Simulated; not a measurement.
# LaCl3 (BiF3 type): other levels of theory at one geometry

The task here is to estimate one member of a computed series from the others.

Program: an electronic-structure code. Level of theory: DFT at several levels, plane waves, PAW. These are calculated values, not measurements.

1 further run of the same task is left out (set aside as unsound or not needed). Runs told in other sessions of the task aren't counted.

**The starting structure**

Symmetry: Fm-3m, No. 225, cubic system. The conventional cell has a = 7.134 Å, b = 7.134 Å, c = 7.134 Å, α = 90.00°, β = 90.00°, γ = 90.00°. La (site symmetry m-3m) is surrounded by 8 Cl at 3.09 Å. Cl (site symmetry m-3m) is surrounded by 8 Cl at 3.09 Å. Cl (site symmetry -43m) is surrounded by 4 La at 3.09 Å and 4 Cl at 3.09 Å.

Coordinates:

```
CELL_PARAMETERS angstrom
0.00000 3.56697 3.56697
3.56697 0.00000 3.56697
3.56697 3.56697 0.00000
ATOMIC_POSITIONS crystal
La 0.00000 0.00000 0.00000
Cl 0.50000 0.50000 0.50000
Cl 0.25000 0.25000 0.25000
Cl 0.75000 0.75000 0.75000
```

An earlier run at PBE left this cell at 22.692 Å³/atom and 0.00 GPa (10×10×10 mesh), mesh gap 2.35 eV.

Levels to run: PBE+SOC; r²SCAN; PBEsol; LDA; HSE06. Hardware: 2 threads of Arm Neoverse V2, shared host.

The first run:

Contents of input.yaml:

```yaml
crystal:
  lattice:
    - [0.0, 3.5669725448, 3.5669725448]
    - [3.5669725448, 0.0, 3.5669725448]
    - [3.5669725448, 3.5669725448, 0.0]
  atoms:
    - { symbol: La, position: [0.0, 0.0, 0.0] }
    - { symbol: Cl, position: [0.5, 0.5, 0.5] }
    - { symbol: Cl, position: [0.25, 0.25, 0.25] }
    - { symbol: Cl, position: [0.75, 0.75, 0.75] }
basis:
  ecutwfc: 420
  ecutrho_ratio: 4
kpoints:
  mp_grid: { grid: [10, 10, 10] }
hamiltonian:
  xc: pbe
scf:
  occupations: { method: gaussian, width: 0.05 }
output:
  forces: true
  stress: true
  eigenvalues: true
  populations: true
  hubbard: { sites: [{ species: La, l: f }] }
  dos: { projected: true, de: 0.02 }
  write_density: true
  write_potential: true
  elf: true
  volumetric_format: npy
magnetization:
  noncollinear: true
  spin_orbit: true
```

Run with:

```console
$ dft run input.yaml --threads 2 --pin off --max-ram 2662MiB --backend cpu --events-out ev --progress --plain --runs-dir out
```

Steps of the session up to this table: PBE+SOC; r²SCAN; PBEsol; LDA; HSE06.

One of the session's tables, all rows but one given; the rest of the session is left out.

```
  level  gap on the mesh (eV)  pressure (GPa)
    PBE                  2.35             0.0
    LDA                  2.30            -5.7
 PBEsol                  2.37            -3.5
PBE+SOC                  2.30             0.0
 r²SCAN                     ?               ?
  HSE06                  3.79            -1.0
```

**Question.** Estimate the row for r²SCAN.

**Answer.** gap on the mesh (eV): 2.82; pressure (GPa): -0.5. In the column «gap on the mesh (eV)» it lies between PBEsol (2.37) and HSE06 (3.79).

The pressure runs from -5.7 GPa (LDA) to 0.0 GPa (PBE); a negative pressure means that level wants a smaller cell, a positive one a larger cell. The gap is widest with HSE06 (3.79 eV) and narrowest with PBE+SOC (2.30 eV). Total energies of different levels have different zeros and can't be compared.

To keep in mind: Warnings in the runs' records: stress exchange threshold loose, stress scf threshold loose.

Wall times with 4 atoms in the input: PBEsol single point, 2.9 s; LDA single point, 3 s; r2SCAN single point, 6.9 s; HSE06 single point, 18 s; PBE single point, 18 s; PBE single point with spin-orbit coupling, 31 s. They ran on 2 threads of Arm Neoverse V2. The times give a sense of scale, and aren't a controlled comparison. The machines were shared, and the program was a development build.
